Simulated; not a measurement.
# Zn₃P: from a trial structure to a relaxed crystal

Computed with DFT PBE, scalar-relativistic, plane waves, PAW. Cutoff 420 eV, Γ-centred k mesh, Gaussian smearing, no spin polarisation in the final step.

Zn₃P was placed on the anti-ReO3 structure type (Pm-3m, No. 221), with P in place of Re, Zn in place of O, at a guessed volume.

```xyz
4
Lattice="4.2190 0.0000 0.0000 0.0000 4.2190 0.0000 0.0000 0.0000 4.2190" Properties=species:S:1:pos:R:3 pbc="T T T"
Zn    2.1095    0.0000    0.0000
Zn    0.0000    2.1095    0.0000
Zn    0.0000    0.0000    2.1095
P     0.0000    0.0000    0.0000
```

Cell and atoms relax at zero pressure; the relaxation can't lower the symmetry of the start. After a coarse first stage the cell is made exact in the group found at 0.06 Å.

The zero of energy is the elements' standard structures at the same level; no fitted shifts are applied.

(1) What does it relax into?

(2) What are its volume, energy, density and gap?

## Answers

(1) It keeps Pm-3m (No. 221). The result has the ReO3 structure. Conventional cell: a = 4.836 Å. Zn is coordinated by 2 P at 2.42 Å; P is coordinated by 6 Zn at 2.42 Å.

```xyz
4
Lattice="4.8363 0.0000 0.0000 0.0000 4.8363 0.0000 0.0000 0.0000 4.8363" Properties=species:S:1:pos:R:3 pbc="T T T"
Zn    2.4182    0.0000    0.0000
Zn    0.0000    2.4182    0.0000
Zn    0.0000    0.0000    2.4182
P     0.0000    0.0000    0.0000
```

(2) The volume per atom is 28.28 Å³. The density is 3.33 g/cm³. The energy over the elements is 0.56 eV/atom and the gap on the 10×10×10 mesh is 0 eV (a metal).

The final run used a 10×10×10 mesh on its 4-atom cell and 0.10 eV smearing. For metals, differences of a few meV/atom aren't resolved. Symmetry constrained the relaxation, so the result can be a saddle point.

Cost: 4 runs of about 2.6 core-minutes in all, on Intel Xeon Platinum 8259CL (Skylake/Cascade Lake) (shared hosts).